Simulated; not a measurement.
## Charge transition levels of Ge started on an In site next to H started in the widest void in zincblende InP

Supercell of 65 atoms (a = 11.756 Å, b = 11.756 Å, c = 11.756 Å, α = 90.00°, β = 90.00°, γ = 90.00°), the single k point (¼, ¼, ¼) without its symmetry partners, the program with PAW and plane waves, without spin–orbit coupling. Each charge state was relaxed with PBEsol; other functionals are single points on PBEsol atoms; where several starts ran, each row takes the lowest. The valence top and gap of the host come from its small cell on a dense mesh, with the band extrema sought between the mesh points, lined up by the mean potential. Energies hold the monopole and alignment terms (assumed dielectric constant 12.5) and put the Fermi level at the host's valence top.

PBEsol (host gap 0.57 eV):

```
charge  energy less that of q = +1 (eV)  moment (μB)  nearest atoms to the placed atom or the middle of the vacant sites (Å)
    +1                            0.000          1.0                                          P 2.39, P 2.39, P 2.39, P 2.39
     0                           -0.595  0 (no spin)                                          H 1.62, P 2.39, P 2.39, P 2.39
```

Question: Where do the PBEsol transition levels lie? A level (q/q′) is [E(q′) − E(q)]/(q − q′).

Answer: Among the charges computed, from the valence top: (+1/0) at -0.60 eV, below the gap.

r²SCAN (host gap 1.11 eV):

| charge | energy less that of q = +1 (eV) | moment (μB) | nearest atoms to the placed atom or the middle of the vacant sites (Å) |
| --- | --- | --- | --- |
| +1 | 0.000 | 1.0 | P 2.39, P 2.39, P 2.39, P 2.39 |
| 0 | -0.486 | 0 (no spin) | H 1.62, P 2.39, P 2.39, P 2.39 |

Question: Where do the r²SCAN transition levels lie? A level (q/q′) is [E(q′) − E(q)]/(q − q′).

Answer: Among the charges computed, from the valence top: (+1/0) at -0.49 eV, below the gap.

A level within a few tenths of an eV of an edge may be shallow, or near the edge only because that functional's gap is too small. A cell of this size at one k point can't place a shallow carrier.

Each state relaxed from few starts and may have missed a lower structure; the structure can change with the charge, also beyond the atoms listed.

A level outside the gap means that one of its two charge states isn't stable for a Fermi level in the gap, in this cell.

Of the two charges computed, the neutral one is favoured across the gap with both functionals, which fits hydrogen compensating a donor. Germanium on an indium site has one electron more than the bonds to phosphorus need, and hydrogen can take it up in a hydridic Ge–H interaction. The neutral pair then has an even electron count, and probably no donor electron left over. Its H distance of 1.62 Å is longer than a normal terminal Ge–H bond, so the contact is better read as stretched or weak.

In the positive state hydrogen is no longer among the closest neighbours of germanium, and the moment of 1.0 μB reflects the odd electron count. That spin may sit on nearly atomic hydrogen, but the total moment alone can't locate it. The transition therefore joins two different arrangements and includes the energy of moving hydrogen, so it shouldn't be read as the ionisation of a fixed Ge–H complex. Without a negative charge state, it remains open whether the pair stays electrically inactive in n-type material.

Wall time of the runs, where recorded: PBEsol single point (6 runs), 0.8 to 24 s each on 7 to 8 threads, plus one NVIDIA GB300 GPU for 3 of the runs; r2SCAN single point (8 runs), 1.5 to 38 s each on 2 to 8 threads, plus one NVIDIA GB200 or GB300 GPU for 5 of the runs; PBEsol relaxation (2 runs, 65 atoms), 8.1 to 9 s each on one NVIDIA GB200 GPU, with 8 threads. They ran on 2 to 8 threads of Arm Neoverse V2 (where recorded), plus one NVIDIA GB200 or GB300 GPU for 10 of the runs. Each time covers all that its run computed. Some machines were shared, so the times are rough. The program was a development build.
